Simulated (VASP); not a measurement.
# Nb in VASP: relaxation of the atoms with PBE

Aim: the relaxation of the atoms of Nb with PBE.

Program: VASP 6.6.1. These are calculated values, not measurements. Logs are shortened: lines on timing, memory, paths and dates and some standing lists are left out, and cuts for length are marked.

### 1 The structure

The cell holds a slab with vacuum, 9 atoms: a = 3.310 Å, b = 2.867 Å, c = 33.724 Å, α = 90.00°, β = 90.00°, γ = 54.74°.

The cell was built by a generator and needn't be a form met in nature.

### 2 Relaxation of the atoms, PBE

The input, INCAR:

```
SYSTEM = Nb
PREC     = Accurate       ! precision mode
ENCUT    = 520            ! plane-wave cutoff, eV
EDIFF    = 1E-6           ! SCF threshold, eV
ISMEAR   = 1              ! smearing method
SIGMA    = 0.1            ! smearing width, eV
LREAL    = .False.        ! projectors in reciprocal space
LASPH    = .True.         ! aspherical terms in the spheres
NELM     = 60             ! most SCF steps
ALGO     = Normal         ! electronic algorithm
ISIF     = 2              ! what is computed and relaxed
LWAVE    = .False.        ! write WAVECAR
LCHARG   = .False.        ! write CHGCAR
GGA      = PE             ! functional
IBRION   = 2              ! ionic algorithm
NSW      = 30             ! ionic steps
EDIFFG   = -0.02          ! ionic threshold
NCORE    = 4
```

The input, KPOINTS:

```
regular mesh
0
Gamma
  12 12 1
  0 0 0
```

The input, POSCAR:

```
Nb
1.0
    3.3100000000      0.0000000000      0.0000000000
    1.6550000000      2.3405234500      0.0000000000
    0.0000000000      0.0000000000     33.7241875700
Nb
9
Direct
    0.0000000000      0.0000000000      0.2223923100
    0.5000000000      0.0000000000      0.2917942300
    0.0000000000      0.0000000000      0.3611961600
    0.5000000000      0.0000000000      0.4305980800
    0.0000000000      0.0000000000      0.5000000000
    0.5000000000      0.0000000000      0.5694019200
    0.0000000000      0.0000000000      0.6388038400
    0.5000000000      0.0000000000      0.7082057700
    0.0000000000      0.0000000000      0.7776076900
```

Potentials or basis: VASP PAW PBE potentials, release 64 (Nb_sv).

On the command line:

```
cat potpaw_PBE.64/Nb_sv/POTCAR > POTCAR
mpirun -np 8 vasp_std > vasp.out
```

OUTCAR:

```text
SYSTEM = Nb
   PREC = Accurate
   ENCUT = 520
   EDIFF = 1E-6
   ISMEAR = 1
   LREAL = .False.
   LASPH = .True.
   NELM = 60
   ISIF = 2
   GGA = PE
   IBRION = 2
   NSW = 30
   EDIFFG = -0.02

 ion  position               nearest neighbor table
   1  0.000  0.000  0.222-   2 2.87   2 2.87
   2  0.500  0.000  0.292-   1 2.87   1 2.87   3 2.87   3 2.87
   3  0.000  0.000  0.361-   4 2.87   4 2.87   2 2.87   2 2.87
   4  0.500  0.000  0.431-   5 2.87   5 2.87   3 2.87   3 2.87
   5  0.000  0.000  0.500-   4 2.87   6 2.87   4 2.87   6 2.87
   6  0.500  0.000  0.569-   5 2.87   5 2.87   7 2.87   7 2.87
   7  0.000  0.000  0.639-   6 2.87   6 2.87   8 2.87   8 2.87
   8  0.500  0.000  0.708-   9 2.87   9 2.87   7 2.87   7 2.87
   9  0.000  0.000  0.778-   8 2.87   8 2.87

  LATTYP: Found a base centered orthorhombic cell.
 ALAT       =     3.3100000000
 B/A-ratio  =     1.4142135650
 C/A-ratio  =    10.1885763051

  Lattice vectors:

 A1 = (   1.6550000000,  -2.3405234500,   0.0000000000)
 A2 = (   1.6550000000,   2.3405234500,   0.0000000000)
 A3 = (   0.0000000000,   0.0000000000,  33.7241875700)

Analysis of symmetry for initial positions (statically):
=====================================================================
 Subroutine PRICEL returns:
 Original cell was already a primitive cell.

 Routine SETGRP: Setting up the symmetry group for a
 base centered orthorhombic supercell.

 Subroutine GETGRP returns: Found  8 space group operations
 (whereof  8 operations were pure point group operations)
 out of a pool of  8 trial point group operations.

The static configuration has the point symmetry D_2h.

Analysis of symmetry for dynamics (positions and initial velocities):
=====================================================================
 Subroutine PRICEL returns:
 Original cell was already a primitive cell.

 Routine SETGRP: Setting up the symmetry group for a
 base centered orthorhombic supercell.

 Subroutine GETGRP returns: Found  8 space group operations
 (whereof  8 operations were pure point group operations)
 out of a pool of  8 trial point group operations.
[... 126 lines left out ...]
   NELECT =     117.0000    total number of electrons
   NUPDOWN=      -1.0000    fix difference up-down
   EMIN   =  10.00;   EMAX   =-10.00  energy-range for DOS
   EFERMI =   0.00;   METHOD = LEGACY
   ISMEAR =     1;   SIGMA  =   0.10  broadening in eV -4-tet -1-fermi 0-gaus
   EFERMI_NEDOS =   21; number of points for ismear=-14 and -15
   IALGO  =     38    algorithm
   IMIX   =      4    mixing-type and parameters
     AMIX     =   0.40;   BMIX     =  1.00
     AMIX_MAG =   1.60;   BMIX_MAG =  1.00
  volume/ion in A,a.u.               =      29.03       195.90
  Fermi-wavevector in a.u.,A,eV,Ry     =   1.252495  2.366872 21.344050  1.568743
  Thomas-Fermi vector in A             =   2.386392
   LORBIT       =      0    0 simple, 1 ext, 2 COOP (PROOUT), +10 PAW based schemes
   GGA     = PE    functional components
   LHFCALC =     F    Hartree Fock is set to
   AEXX    =    0.0000 exact exchange contribution
   IVDW    =     0    specifies the selected vdW correction
   LEPSILON=     F    determine dielectric tensor
   LRPA    =     F    only Hartree local field effects (RPA)
 conjugate gradient relaxation of ions
 non-spin polarized calculation
 Methfessel and Paxton  Order N= 1 SIGMA  =   0.10
  energy-cutoff  :      520.00
  volume of cell :      261.27
 maximum number of plane-waves:      7092
 NGX is ok and might be reduce to    28
   NGX = 13   NGY = 11   NGZ =125

--------------------------------------- Ionic step        1  -------------------------------------------

 number of electron     117.0000004 magnetization

 Free energy of the ion-electron system (eV)
  ---------------------------------------------------
  ext. energy  EPLUGINS =         0.00000000
  ---------------------------------------------------
  free energy    TOTEN  =       -89.93050419 eV

  energy without entropy =      -89.93236263  energy(sigma->0) =      -89.93112367

------------------------ aborting loop because EDIFF is reached ----------------------------------------

  FORCE on cell =-STRESS in cart. coord.  units (eV):
  Direction    XX          YY          ZZ          XY          YZ          ZX
  --------------------------------------------------------------------------------------
  -------------------------------------------------------------------------------------
  Total       -3.7642370     -5.4897202     -2.3800654     -0.0000000      0.0000000      0.0000000
  in kB      -23.0836806    -33.6649756    -14.5954331     -0.0000000      0.0000000      0.0000000
  external PRESSURE =     -23.7813631 kB  Pullay stress =       0.0000000 kB
[... 110 lines left out ...]
  FREE ENERGIE OF THE ION-ELECTRON SYSTEM (eV)
  ---------------------------------------------------
  free  energy   TOTEN  =       -89.9690526100 eV

  energy  without entropy=      -89.9741789124  energy(sigma->0) =      -89.97076138

[... ionic steps 4 to 17 ...]

--------------------------------------- Ionic step       18  -------------------------------------------

 number of electron     117.0000005 magnetization

------------------------ aborting loop because EDIFF is reached ----------------------------------------
[... 81 lines left out ...]
--------------------------------------- Ionic step       20  -------------------------------------------

 number of electron     117.0000004 magnetization

 Free energy of the ion-electron system (eV)
  ---------------------------------------------------
  ext. energy  EPLUGINS =         0.00000000
  ---------------------------------------------------
  free energy    TOTEN  =       -89.97783393 eV

  energy without entropy =      -89.98315309  energy(sigma->0) =      -89.97960698

 E-fermi :   5.3639     XC(G=0):  -8.3571

 val. band max:        5.3630427223   @ k =  -0.0833   0.3333   0.0000
 cond. band min:       5.3663880523   @ k =  -0.0833   0.0833   0.0000
 fundamental gap:      0.0033453300
 Fermi energy:         5.3638794889

 k-point     1 :       0.0000    0.0000    0.0000
  band No.  band energies     occupation
      1     -49.2674      2.00000
      2     -49.2674      2.00000
      3     -48.9876      2.00000
      4     -48.9714      2.00000
      5     -48.9333      2.00000
      6     -48.8853      2.00000
[... 1741 lines left out ...]
     69       7.9904      0.00000
     70       8.2834      0.00000

 [... further k-points ...]
[... 5 lines left out ...]
  --------------------------------------------------------------------------------------
  -------------------------------------------------------------------------------------
  Total       -1.6300176     -3.3539523     -0.1248971      0.0000000      0.0000000      0.0000000
  in kB       -9.9958652    -20.5676643     -0.7659147      0.0000000      0.0000000      0.0000000
  external PRESSURE =     -10.4431481 kB  Pullay stress =       0.0000000 kB
[... 24 lines left out ...]
  FREE ENERGIE OF THE ION-ELECTRON SYSTEM (eV)
  ---------------------------------------------------
  free  energy   TOTEN  =       -89.9778339337 eV

  energy  without entropy=      -89.9831530854  energy(sigma->0) =      -89.97960698

 reached required accuracy - stopping structural energy minimisation
```

Wall time 30 min (8 MPI ranks of AMD EPYC 9R45 (Zen 5), shared host); peak memory 0.21 GiB.

What came out:

```
Free energy                  : -89.9778 eV
Energy gained by relaxing    : 5.3 meV/atom
Ionic steps                  : 20
Largest force after relaxing : 0.016 eV/Å
Band gap on the k mesh       : none (metal or under the smearing width)
```

Forces on the atoms (eV/Å):
```
Nb   0.000  0.000 -0.013
Nb   0.000  0.000  0.016
Nb   0.000  0.000  0.009
Nb   0.000  0.000 -0.015
Nb   0.000  0.000  0.000
Nb   0.000  0.000  0.015
Nb   0.000  0.000 -0.009
Nb   0.000  0.000 -0.016
Nb   0.000  0.000  0.013
```

The path:
| step | energy change (eV) | largest force (eV/Å) | pressure (GPa) |
| --- | --- | --- | --- |
| 1 | 0.0000 | 0.3958 | -2.38 |
| 2 | -0.0228 | 0.2955 | -2.19 |
| 3 | -0.0385 | 0.1376 | -1.74 |
| 4 | -0.0390 | 0.0838 | -1.83 |
| 5 | -0.0390 | 0.0863 | -1.81 |
| 6 | -0.0412 | 0.0708 | -1.74 |
| 7 | -0.0429 | 0.0493 | -1.63 |
| 8 | -0.0431 | 0.0487 | -1.59 |
| 9 | -0.0438 | 0.0403 | -1.57 |
| 10 | -0.0442 | 0.0340 | -1.54 |
| 11 | -0.0442 | 0.0570 | -1.49 |
| 12 | -0.0444 | 0.0396 | -1.52 |
| 13 | -0.0450 | 0.0410 | -1.45 |
| 14 | -0.0454 | 0.0487 | -1.37 |
| 15 | -0.0449 | 0.0964 | -1.20 |
| 16 | -0.0454 | 0.0532 | -1.33 |
| 17 | -0.0459 | 0.0450 | -1.30 |
| 18 | -0.0469 | 0.0345 | -1.19 |
| 19 | -0.0472 | 0.0291 | -0.98 |
| 20 | -0.0473 | 0.0159 | -1.04 |

Final structure:
```
Nb
1.0
     3.31000    0.00000    0.00000
     1.65500    2.34052    0.00000
     0.00000    0.00000   33.72419
Nb
9
Direct
  0.00000 0.00000 0.22608
  0.50000 0.00000 0.29229
  0.00000 0.00000 0.36192
  0.50000 0.00000 0.43079
  0.00000 0.00000 0.50000
  0.50000 0.00000 0.56921
  0.00000 0.00000 0.63808
  0.50000 0.00000 0.70771
  0.00000 0.00000 0.77392
```
